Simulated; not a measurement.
## Structures of Ga$_{3}$Mo: which is lowest?

Plane-wave DFT with scalar-relativistic PAW potentials, cutoff 420 eV, Γ-centred meshes chosen by cell and gap, Gaussian smearing with energies taken to zero width. Every cell was relaxed (cell and atoms) in a run of its own, within the symmetry of its start. Functional: PBE.

Relaxed structures (starts from databases or built by putting these elements on another compound's sites):
A. Pm-3m, 4 atoms in the computed cell, a = 3.967 Å; sites (symmetry × multiplicity) Ga 4/mm.m × 3, Mo m-3m × 1; start: built
B. Fm-3m, 4 atoms in the computed cell, a = 6.392 Å; sites (symmetry × multiplicity) Ga -43m × 8 + m-3m × 4, Mo m-3m × 4; start: built
C. P6_3/mmc, 8 atoms in the computed cell, a = 5.493 Å, c = 4.773 Å; sites (symmetry × multiplicity) Ga mm2 × 6, Mo -6m2 × 2; start: built
D. Pm-3n, 8 atoms in the computed cell, a = 5.045 Å; sites (symmetry × multiplicity) Ga -4m.2 × 6, Mo m-3. × 2; start: built

Question: Rank them by energy. Could pressure change the order?

Answer:
```csv
structure,group,E − E(lowest) (meV/atom),V (Å³/atom),gap on mesh (eV)
C,P6_3/mmc,0.0,15.59,0.00
D,Pm-3n,72,16.05,0.00
A,Pm-3m,75,15.61,0.00
B,Fm-3m,316,16.33,0.00
```

C is lowest, 72 meV/atom under D. The two lowest differ in volume by under 3 %, too little for a first-order estimate of what pressure does to that pair (other pairs aren't weighed here); with rigid cells even 3 % in favour of the higher one would need about 25 GPa. Other structures may lie lower than all of these, and vibrations aren't counted.

Run times: 4 timed runs behind this (PBE cell relaxation; inputs of 4 to 8 atoms) took 24 s to 2.1 min of wall time each, on one thread of Intel Xeon Platinum 8375C (Ice Lake). Launch command: `dft run input.yaml --threads 1 --pin off --max-ram 2560MiB --backend cpu --events-out ev --progress --plain --runs-dir out`. The hosts were shared with other jobs. The program was a development build.
